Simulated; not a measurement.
**Polymorphs of TiGe4**

These are results of an electronic-structure code, DFT PBE, scalar-relativistic, plane waves, PAW, not measurements. All cells share a 420 eV cutoff and Γ-centred k meshes spaced at most about 0.3 Å⁻¹ (about 0.25 or finer for metals, 2π included). Spin is collinear in cells that carry moments; the others ran without spin or lost their moments.

The zero of energy is the elements' standard structures at the same level; no fitted shifts are applied.

All energies are static (0 K, no zero-point motion). The comparison covers the computed candidates alone. The k mesh leaves some 4 meV/atom of noise in the energy of each metallic cell. Another magnetic order may lie lower.

Invented guesses were relaxed alike, and ends that match in structure, energy and magnetic state were merged. ΔE counts from the first row. Coordination counts Ge atoms around Ti (those within 1.25 times the shortest such distance or 1.15 times the sum of covalent radii, 1.27 where that leaves under three; a plus sign parts nearer from farther groups; the shortest distance is added where it exceeds 1.18 times the sum of covalent radii). The ends were matched against large subsets of the Crystallography Open Database and the Materials Project, so a missing match doesn't prove that a structure is unreported.

| # | reached from | type and space group | atoms | Å³/atom | coordination | ΔE (meV/atom) | gap on mesh (eV) | moments | in databases |
| --- | --- | --- | --- | --- | --- | --- | --- | --- | --- |
| 1 | GeF4 type (I-43m), changed on relaxing | Im-3m (No. 229) | 5 | 20.3 | Ti 8 | 0 | 0.00 | none | no match |
| 2 | random cell | P4/mmm (No. 123) | 5 | 19.5 | Ti 8 | 240 | 0.00 | none | no match |
| 3 | EuGa4 type (I4/mmm) | I4/mmm (No. 139) | 5 | 19.3 | Ti 8 | 287 | 0.00 | none | no match |
| 4 | random cell | Pm-3m (No. 221) | 5 | 23.7 | Ti 6 | 526 | 0.00 | none | no match |
| 5 | SnI4 type (P-43m) | P-43m (No. 215) | 5 | 21.9 | Ti 4 | 530 | 0.00 | none | no match |
| 6 | random cell | Pm-3m (No. 221) | 5 | 23.4 | Ti 12+8 from 3.5 Å | 964 | 0.00 | parallel, 1.7 μB | no match |

The lowest: Space group Im-3m (No. 229), cubic, a = 5.881 Å. Around Ti lie 8 Ge at 2.55 Å; around Ge lie 2 Ti at 2.55 Å and 6 Ge at 2.94 Å. Its energy over the elements is −0.07 eV/atom. It lies below the elements, which doesn't yet make it stable against other compounds or structures. An observed structure of this formula, if there is one, may be missing.

```cif
data_structure
_symmetry_space_group_name_H-M 'P 1'
_symmetry_Int_Tables_number 1
_cell_length_a 5.0935
_cell_length_b 5.0935
_cell_length_c 5.0935
_cell_angle_alpha 109.471
_cell_angle_beta 109.471
_cell_angle_gamma 109.471
_cell_volume 101.72
loop_
_atom_site_label
_atom_site_type_symbol
_atom_site_fract_x
_atom_site_fract_y
_atom_site_fract_z
_atom_site_occupancy
Ti1 Ti 0.00000 0.00000 0.00000 1
Ge1 Ge 0.50000 0.50000 0.50000 1
Ge2 Ge 0.50000 0.00000 0.00000 1
Ge3 Ge 0.00000 0.00000 0.50000 1
Ge4 Ge 0.00000 0.50000 0.00000 1
```

The second: Space group P4/mmm (No. 123), tetragonal, a = 3.568 Å, c = 7.669 Å. Around Ti lie 8 Ge at 2.82 Å; Ge on a site of symmetry 4/mmm is surrounded by 4 Ge at 2.52 Å; Ge on a site of symmetry 4mm is surrounded by 2 Ge at 2.53–2.57 Å and 4 Ti at 2.82 Å; Ge on a second site of symmetry 4/mmm is surrounded by 6 Ge at 2.52–2.57 Å. Counting Ge atoms around Ti, the first and the second both have Ti 8. The second holds Ge–Ge bonds in all directions (shortest 2.52 Å); in the first the shortest Ge–Ge distance is 2.94 Å, near bonding range too. Cells relaxed within their symmetry can be saddle points.

```
Ti Ge
1.0
     3.56762    0.00000    0.00000
     0.00000    3.56762    0.00000
     0.00000    0.00000    7.66889
Ti Ge
1 4
Cartesian
  0.0000 0.0000 3.8344
  0.0000 0.0000 0.0000
  1.7838 1.7838 2.5680
  1.7838 1.7838 5.1009
  1.7838 1.7838 0.0000
```

Some candidate types were left out of the draw beforehand, so a known form may be missing.
